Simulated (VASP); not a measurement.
# Rh (an interface model) in VASP: notebook

Runs on Rh (an interface model). Level: PBE. Tasks: relaxation of cell and atoms, single point.

All numbers are computed with VASP 6.6.1; they aren't measurements. Logs are shortened: lines on timing, memory, paths and dates and some standing lists are left out, and cuts for length are marked.

**1. Starting point**

The cell holds a interface, 6 atoms: a = 2.708 Å, b = 2.708 Å, c = 13.267 Å, α = 90.00°, β = 90.00°, γ = 120.00°.

The cell was built by a generator and needn't be a form met in nature.

**2. Relaxation of cell and atoms, PBE**

INCAR

```
SYSTEM = Rh
PREC = Accurate
ENCUT = 700
EDIFF = 1E-6
ISMEAR = 1
SIGMA = 0.1
LREAL = .FALSE.
LASPH = .TRUE.
NELM = 120
ALGO = Fast
ISIF = 3
LWAVE = .FALSE.
LCHARG = .FALSE.
GGA = PE
IBRION = 2
NSW = 90
EDIFFG = -0.01
LATTICE_CONSTRAINTS = .FALSE. .FALSE. .TRUE.
KPAR = 2
```

KPOINTS

```
regular mesh
0
G
  20 20 6
  0 0 0
```

POSCAR

```
Rh
1.0
    2.7081765100      0.0000000000      0.0000000000
   -1.3540882600      2.3453496800      0.0000000000
    0.0000000000      0.0000000000     13.2672971800
Rh
6
Direct
    0.0000000000      0.0000000000      0.0000000000
    0.3333330000      0.6666670000      0.1666667200
    0.6666670000      0.3333330000      0.3333334400
    0.0000000000      0.0000000000      0.5000001500
    0.6666670000      0.3333330000      0.6666668700
    0.3333330000      0.6666670000      0.8333335900
```

Potentials or basis: VASP PAW PBE potentials, release 64 (Rh_pv).

On the command line:

```sh
cat potpaw_PBE.64/Rh_pv/POTCAR > POTCAR
mpirun -np 2 vasp_std > vasp.out
```

OUTCAR:

```text
SYSTEM = Rh
   PREC = Accurate
   ENCUT = 700
   EDIFF = 1E-6
   ISMEAR = 1
   LREAL = .FALSE.
   LASPH = .TRUE.
   NELM = 120
   ISIF = 3
   GGA = PE
   IBRION = 2
   NSW = 90
   EDIFFG = -0.01

 ion  position               nearest neighbor table
   1  0.000  0.000  0.000-   6 2.71   6 2.71   6 2.71   2 2.71   2 2.71   2 2.71
   2  0.333  0.667  0.167-   3 2.71   1 2.71   3 2.71   1 2.71   1 2.71   3 2.71
   3  0.667  0.333  0.333-   4 2.71   2 2.71   2 2.71   4 2.71   4 2.71   2 2.71
   4  0.000  0.000  0.500-   3 2.71   5 2.71   3 2.71   3 2.71   5 2.71   5 2.71
   5  0.667  0.333  0.667-   6 2.71   4 2.71   6 2.71   4 2.71   4 2.71   6 2.71
   6  0.333  0.667  0.833-   1 2.71   1 2.71   1 2.71   5 2.71   5 2.71   5 2.71

  LATTYP: Found a hexagonal cell.
 ALAT       =     2.7081765100
 C/A-ratio  =     4.8989780138

  Lattice vectors:

 A1 = (   2.7081765100,   0.0000000000,   0.0000000000)
 A2 = (  -1.3540882600,   2.3453496800,   0.0000000000)
 A3 = (   0.0000000000,   0.0000000000,  13.2672971800)

Analysis of symmetry for initial positions (statically):
=====================================================================
 Subroutine PRICEL returns:
 Original cell was already a primitive cell.

 Routine SETGRP: Setting up the symmetry group for a
 hexagonal supercell.

 Subroutine GETGRP returns: Found 24 space group operations
 (whereof 12 operations were pure point group operations)
 out of a pool of 24 trial point group operations.

The static configuration has the point symmetry D_3h.
 The point group associated with its full space group is D_6h.

Analysis of symmetry for dynamics (positions and initial velocities):
=====================================================================
 Subroutine PRICEL returns:
 Original cell was already a primitive cell.

 Routine SETGRP: Setting up the symmetry group for a
 hexagonal supercell.

 Subroutine GETGRP returns: Found 24 space group operations
 (whereof 12 operations were pure point group operations)
 out of a pool of 24 trial point group operations.

The dynamic configuration has the point symmetry D_3h.
 The point group associated with its full space group is D_6h.

 Subroutine INISYM returns: Found 24 space group operations
 (whereof 12 operations are pure point group operations),
 and found     1 'primitive' translations

----------------------------------------------------------------------------------------

                                     Primitive cell
[... 111 lines left out ...]
   NUPDOWN=      -1.0000    fix difference up-down
   EMIN   =  10.00;   EMAX   =-10.00  energy-range for DOS
   EFERMI =   0.00;   METHOD = LEGACY
   ISMEAR =     1;   SIGMA  =   0.10  broadening in eV -4-tet -1-fermi 0-gaus
   EFERMI_NEDOS =   21; number of points for ismear=-14 and -15
   IALGO  =     68    algorithm
   IMIX   =      4    mixing-type and parameters
     AMIX     =   0.40;   BMIX     =  1.00
     AMIX_MAG =   1.60;   BMIX_MAG =  1.00
  volume/ion in A,a.u.               =      14.04        94.78
  Fermi-wavevector in a.u.,A,eV,Ry     =   1.673401  3.162269 38.099993  2.800270
  Thomas-Fermi vector in A             =   2.758379
   LORBIT       =      0    0 simple, 1 ext, 2 COOP (PROOUT), +10 PAW based schemes
   GGA     = PE    functional components
   LHFCALC =     F    Hartree Fock is set to
   AEXX    =    0.0000 exact exchange contribution
   IVDW    =     0    specifies the selected vdW correction
   LEPSILON=     F    determine dielectric tensor
   LRPA    =     F    only Hartree local field effects (RPA)
 conjugate gradient relaxation of ions
 non-spin polarized calculation
 RMM-DIIS sequential band-by-band and
 Methfessel and Paxton  Order N= 1 SIGMA  =   0.10
  energy-cutoff  :      700.00
  volume of cell :       84.27
 maximum number of plane-waves:      3584
 NGX is ok and might be reduce to    24
   NGX = 11   NGY = 11   NGZ = 57

--------------------------------------- Ionic step        1  -------------------------------------------

 number of electron      90.0000001 magnetization

 Free energy of the ion-electron system (eV)
  ---------------------------------------------------
  ext. energy  EPLUGINS =         0.00000000
  ---------------------------------------------------
  free energy    TOTEN  =       -43.47967514 eV

  energy without entropy =      -43.47989342  energy(sigma->0) =      -43.47974790

------------------------ aborting loop because EDIFF is reached ----------------------------------------

  FORCE on cell =-STRESS in cart. coord.  units (eV):
  Direction    XX          YY          ZZ          XY          YZ          ZX
  --------------------------------------------------------------------------------------
  -------------------------------------------------------------------------------------
  Total        0.1731037      0.1731038      0.1360875     -0.0000000      0.0000000     -0.0000000
  in kB        3.2911678      3.2911679      2.5873892     -0.0000000      0.0000000     -0.0000000
  external PRESSURE =       3.0565750 kB  Pullay stress =       0.0000000 kB
[... 187 lines left out ...]
--------------------------------------- Ionic step        6  -------------------------------------------

 number of electron      89.9999997 magnetization

 Free energy of the ion-electron system (eV)
  ---------------------------------------------------
  ext. energy  EPLUGINS =         0.00000000
  ---------------------------------------------------
  free energy    TOTEN  =       -43.48226379 eV

  energy without entropy =      -43.48259995  energy(sigma->0) =      -43.48237584

 E-fermi :  11.5253     XC(G=0): -13.8898

 val. band max:       11.5239114722   @ k =   0.3500   0.2000   0.3333
 cond. band min:      11.5269908849   @ k =   0.2500   0.2500   0.1667
 fundamental gap:      0.0030794127
 Fermi energy:        11.5252660179

 k-point     1 :       0.0000    0.0000    0.0000
  band No.  band energies     occupation
      1     -35.5116      2.00000
      2     -35.3733      2.00000
      3     -35.3162      2.00000
      4     -35.0198      2.00000
      5     -34.9890      2.00000
      6     -34.9279      2.00000
[... 1357 lines left out ...]
     53      14.8496      0.00000
     54      19.0545      0.00000

 [... further k-points ...]

------------------------ aborting loop because EDIFF is reached ----------------------------------------

  FORCE on cell =-STRESS in cart. coord.  units (eV):
  Direction    XX          YY          ZZ          XY          YZ          ZX
  --------------------------------------------------------------------------------------
  -------------------------------------------------------------------------------------
  Total        0.1000380      0.1000380     -0.0113358     -0.0000000      0.0000000      0.0000000
  in kB        1.9007918      1.9007918     -0.2153871     -0.0000000      0.0000000      0.0000000
  external PRESSURE =       1.1953988 kB  Pullay stress =       0.0000000 kB
[... 21 lines left out ...]
  FREE ENERGIE OF THE ION-ELECTRON SYSTEM (eV)
  ---------------------------------------------------
  free  energy   TOTEN  =       -43.4822637912 eV

  energy  without entropy=      -43.4825999524  energy(sigma->0) =      -43.48237584

 reached required accuracy - stopping structural energy minimisation
```

OSZICAR:

```text
N       E                     dE             d eps       ncg     rms          rms(c)
DAV:   1     0.139481283239E+04    0.13948E+04   -0.64620E+04 19176   0.239E+03
DAV:   2     0.108023994361E+02   -0.13840E+04   -0.13537E+04 19586   0.694E+02
[... 47 lines left out ...]
DAV:   1    -0.434838066296E+02   -0.16299E-02   -0.42667E-02 19272   0.155E+00    0.271E-01
RMM:   2    -0.434823509968E+02    0.14556E-02   -0.47003E-03 19013   0.441E-01    0.697E-02
RMM:   3    -0.434822968176E+02    0.54179E-04   -0.56508E-04 19008   0.125E-01    0.555E-02
RMM:   4    -0.434823012417E+02   -0.44241E-05   -0.10202E-04 19008   0.563E-02    0.582E-02
RMM:   5    -0.434822640957E+02    0.37146E-04   -0.44534E-05 19010   0.399E-02    0.845E-03
RMM:   6    -0.434822637912E+02    0.30448E-06   -0.94110E-06 18238   0.179E-02
   6 F= -.43482264E+02 E0= -.43482376E+02  d E =-.436683E-04
```

CONTCAR:

```text
Rh
   1.00000000000000
     2.7081765099999999    0.0000000000000000    0.0000000000000000
    -1.3540882599999999    2.3453496800000000    0.0000000000000000
     0.0000000000000000    0.0000000000000000   13.2756761200031033
  Rh
     6
Direct
     0.0000000000000000    0.0000000000000000    0.0000000000000000
     0.3333330000000032    0.6666669999999968    0.1672870566129271
     0.6666669999999968    0.3333330000000032    0.3327131033870719
     0.0000000000000000    0.0000000000000000    0.5000001499999982
     0.6666669999999968    0.3333330000000032    0.6672872066129253
     0.3333330000000032    0.6666669999999968    0.8327132533870772

  0.00000000E+00  0.00000000E+00  0.00000000E+00
  0.00000000E+00  0.00000000E+00  0.00000000E+00
  0.00000000E+00  0.00000000E+00  0.00000000E+00
  0.00000000E+00  0.00000000E+00  0.00000000E+00
  0.00000000E+00  0.00000000E+00  0.00000000E+00
  0.00000000E+00  0.00000000E+00  0.00000000E+00
```

Run time: 22 min. Hardware: 2 MPI ranks of Intel Xeon Platinum 8375C at 2.90GHz (Ice Lake), shared host; peak memory 0.86 GiB.

What came out:

- Free energy: -43.4823 eV
- Relaxed volume: 14.05 Å³/atom
- Relaxed cell: a = 2.708 Å, b = 2.708 Å, c = 13.276 Å, α = 90.00°, β = 90.00°, γ = 120.00°
- Space group after relaxing (to 0.05 Å): P6_3/mmc (No. 194)
- Energy gained by relaxing: 0.4 meV/atom
- Ionic steps: 6
- Pressure after relaxing: 0.1 GPa
- Largest force after relaxing: 0.005 eV/Å
- Band gap on the k mesh: none (metal or under the smearing width)

Forces in eV/Å, atoms in the order of the input:
```
Rh   0.000  0.000  0.000
Rh   0.000  0.000  0.005
Rh   0.000  0.000 -0.005
Rh   0.000  0.000  0.000
Rh   0.000  0.000  0.005
Rh   0.000  0.000 -0.005
```

Stress tensor (GPa, compression positive):
```
 0.19  0.00  0.00
 0.00  0.19  0.00
 0.00  0.00 -0.02
```

The path:
| step | energy change (eV) | largest force (eV/Å) | pressure (GPa) | volume (Å³) |
| --- | --- | --- | --- | --- |
| 1 | 0.0000 | 0.1511 | 0.31 | 84.27 |
| 2 | -0.0025 | 0.0202 | 0.03 | 84.36 |
| 3 | -0.0025 | 0.0021 | 0.05 | 84.37 |
| 4 | -0.0025 | 0.0124 | -0.02 | 84.37 |
| 5 | -0.0025 | 0.0069 | 0.38 | 84.26 |
| 6 | -0.0026 | 0.0048 | 0.12 | 84.32 |

Final structure:
```yaml
crystal:
  lattice:
    - [2.70818, 0.00000, 0.00000]
    - [-1.35409, 2.34535, 0.00000]
    - [0.00000, 0.00000, 13.27568]
  atoms:
    - { symbol: Rh, position: [0.00000, 0.00000, 0.00000] }
    - { symbol: Rh, position: [0.33333, 0.66667, 0.16729] }
    - { symbol: Rh, position: [0.66667, 0.33333, 0.33271] }
    - { symbol: Rh, position: [0.00000, 0.00000, 0.50000] }
    - { symbol: Rh, position: [0.66667, 0.33333, 0.66729] }
    - { symbol: Rh, position: [0.33333, 0.66667, 0.83271] }
```

Levels at points of the mesh, in eV from the Fermi level:
```csv
k point,band 40,band 41,band 42,band 43,band 44,band 45,band 46,band 47,band 48,band 49
"(0.00, 0.00, 0.00)",-1.95,-1.92,-1.22,-1.22,-1.21,-1.21,-0.81,-0.81,-0.29,-0.29
"(0.50, 0.00, 0.00)",-0.11,-0.06,0.51,0.53,0.59,0.59,0.71,0.81,0.85,1.83
"(0.00, 0.00, 0.50)",-2.66,-1.19,-1.19,-1.19,-1.19,-0.65,-0.65,-0.65,-0.65,-0.22
"(0.50, 0.00, 0.50)",0.25,0.55,0.55,0.59,0.59,0.66,0.66,0.81,0.81,1.78
```

(Part 1 of 2 ends here.)
